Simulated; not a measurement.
Level of theory: DFT PBE, scalar-relativistic, plane waves, PAW. All cells share a 420 eV cutoff and Γ-centred k meshes spaced at most about 0.3 Å⁻¹ (about 0.25 or finer for metals, 2π included). No spin polarisation.

These are static total energies at zero pressure.

**Question.** Which of these relaxed structures of Nb2Sb3F is the lowest in energy?
1.

```xyz
6
Lattice="3.6052 0.0000 0.0000 1.4018 5.1735 0.0000 1.0726 0.8287 6.5214" Properties=species:S:1:pos:R:3 pbc="T T T"
Nb    5.3379    4.1387    5.0730
Nb    0.7417    1.8635    1.4484
Sb    3.6209    1.9617    5.7845
Sb    2.4587    4.0405    0.7369
Sb    2.3389    0.4144    3.2607
F     1.2372    3.0011    3.2607
```

2.

```xyz
6
Lattice="0.0000 5.3784 3.2296 4.2080 0.0000 3.2296 4.2080 5.3784 0.0000" Properties=species:S:1:pos:R:3 pbc="T T T"
Nb    4.2080    6.8814    2.2674
Nb    4.2080    3.8754    2.2674
Sb    4.2080    5.3784    4.5198
Sb    6.3120    8.0676    3.7442
Sb    2.1040    2.6892    0.5146
F     4.2080    5.3784    0.8463
```

**Answer.** 1. The other, cell 2, lies 169 meV/atom higher. Forms: cell 1 P-1; cell 2 Fmm2. Counting Nb or Sb atoms around F (for each partner element, those within 1.25 times its shortest distance or 1.15 times the sum of covalent radii, where it is the nearest in units of that sum or under 1.3): cell 1 has F 2; cell 2 has F 2. Both come from invented guesses.

Spin–orbit coupling, which can matter for Sb, is left out. A magnetic state wasn't ruled out in cells without spin, among them P-1, Fmm2. Cells relaxed within their symmetry can be saddle points. Some structure types and database cells were kept out of the candidates from the start, so a known form may be missing.
